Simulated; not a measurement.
# MoSTe: the cell at several levels of theory

One table from this session's results is given with a row withheld; the runs are named, their logs left out.

The runs shown are made with an electronic-structure code. PAW datasets, plane waves, zero pressure. Values at 0 K without nuclear motion; spin polarisation is off, and the phase may be a hypothetical one.

## The structure to begin with

The sheet's in-plane cell has a = 4.153 Å, b = 4.153 Å (γ = 120.0°), and its outermost atoms lie 3.38 Å apart along the normal. Near Mo stand 3 S at 2.93 Å and 3 Te at 2.93 Å; near S stand 3 Mo at 2.93 Å; near Te stand 3 Mo at 2.93 Å.

Coordinates:

```
CELL_PARAMETERS angstrom
4.15313 0.00000 0.00000
-2.07656 3.59671 0.00000
0.00000 0.00000 18.00000
ATOMIC_POSITIONS crystal
Mo 0.00000 0.00000 0.50000
S 0.33333 0.66667 0.59375
Te 0.66667 0.33333 0.40625
```
Two periodic directions, a and b.

The first run:

Input file input.yaml:

```yaml
crystal:
  lattice:
    - [4.15312796, 0.0, 0.0]
    - [-2.07656398, 3.5967143185, 0.0]
    - [0.0, 0.0, 18.0]
  atoms:
    - { symbol: Mo, position: [0.0, 0.0, 0.5] }
    - { symbol: S, position: [0.3333333333, 0.6666666667, 0.5937541014] }
    - { symbol: Te, position: [0.6666666667, 0.3333333333, 0.4062458986] }
  periodic: [true, true, false]
kpoints:
  mp_grid: { grid: [6, 6, 1] }
hamiltonian:
  xc: pbe
scf:
  occupations: { method: fermi_dirac, width: 0.02 }
relax:
  f_tol: 0.005
  cell: {}
```

Among the steps run: Relaxing with PBE; Relaxation with r2SCAN; Relaxing with PBEsol; Relaxing with LDA; Relaxing with HSE06.

One of the session's tables, all rows but one given; the rest of the session is left out.

| level | a (Å) | area (Å²/atom) |
| --- | --- | --- |
| PBE | 3.321 | 3.184 |
| r2SCAN | 3.341 | 3.223 |
| PBEsol | 3.265 | 3.077 |
| LDA | ? | ? |
| HSE06 | 3.281 | 3.107 |

Q: Estimate the row for LDA from the others.

As computed: a (Å): 3.244; area (Å²/atom): 3.038. In the column «a (Å)» it is the lowest.

The first relaxation changed the area by -36.1 % from the start. The area runs from LDA (least) to r2SCAN (most), a spread of 6.1 %, or 3.0 % in length if all axes shared it alike. LDA's area lies 4.6 % below PBE's. The meshes differ: PBE 6×6×1, r2SCAN 12×12×1, PBEsol 12×12×1, LDA 12×12×1, HSE06 6×6×1.

Caveats from the session: Warnings in the runs' records: band table not solved further, slab cell height set.
